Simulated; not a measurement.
All numbers below come from DFT PBE, scalar-relativistic, plane waves, PAW. All cells share a 420 eV cutoff and Γ-centred k meshes spaced at most about 0.3 Å⁻¹ (about 0.25 or finer for metals, 2π included). No spin polarisation.

Each guess is relaxed in cell and atoms at zero pressure, on a coarse mesh first where it starts far from rest and then on a converged one. The steps can't lower the symmetry of the start, but it can rise. Energies are static (0 K, no zero-point motion).

Two unrelaxed guesses for In2Ga3N5:

A.

```
In Ga N
1.0
    -1.77467    1.77467   12.54882
     1.77467   -1.77467   12.54882
     1.77467    1.77467  -12.54882
In Ga N
2 3 5
Direct
  0.40000 0.40000 0.00000
  0.60000 0.60000 0.00000
  0.80000 0.80000 0.00000
  0.00000 0.00000 0.00000
  0.20000 0.20000 0.00000
  0.70000 0.70000 0.00000
  0.30000 0.30000 0.00000
  0.90000 0.90000 0.00000
  0.50000 0.50000 0.00000
  0.10000 0.10000 0.00000
```

B.

```
In Ga N
1.0
     1.77467    1.02461   14.49013
    -1.77467    1.02461   14.49013
     0.00000   -2.04921   14.49013
In Ga N
2 3 5
Direct
  0.90000 0.90000 0.90000
  0.10000 0.10000 0.10000
  0.30000 0.30000 0.30000
  0.50000 0.50000 0.50000
  0.70000 0.70000 0.70000
  0.00000 0.00000 0.00000
  0.60000 0.60000 0.60000
  0.20000 0.20000 0.20000
  0.80000 0.80000 0.80000
  0.40000 0.40000 0.40000
```

Question: Which guess leads to the lower structure, and by how much?

Answer: B ends lower, by 36 meV/atom. A: I4/mmm at 15.8 Å³/atom → I4/mmm at 11.2 Å³/atom; B: R-3m at 15.8 Å³/atom → R-3m at 11.0 Å³/atom. Counting N atoms around Ga and In (those within 1.25 times the shortest such distance or 1.15 times the sum of covalent radii, 1.27 where that leaves under three; a plus sign parts nearer from farther groups; a slash parts the counts of unlike sites), the end of A has In 6, Ga 1+5/6 and the end of B has In 6, Ga 6. End of A. Conventional cell: a = 3.174 Å, c = 22.297 Å. In is surrounded by 6 N at 2.24–2.29 Å; Ga on a site of symmetry 4mm has 1 N at 2.03 Å and 5 N at 2.24–2.27 Å; N on a site of symmetry 4mm has 1 Ga at 2.03 Å, 4 Ga at 2.24 Å and 1 In at 2.29 Å; 3 more sites not described. End of B. Conventional cell: a = 3.144 Å, c = 38.691 Å. In is surrounded by 6 N at 2.31 Å; around Ga on a site of symmetry 3m lie 6 N at 2.17–2.19 Å; around N on a site of symmetry -3m lie 6 Ga at 2.19 Å; 3 more sites not described.

Ends held by symmetry can be saddle points. Even the lowest of the cells shown lies +0.21 eV/atom against the elements. Some types were kept out of the candidates beforehand, so the set may lack a known form.
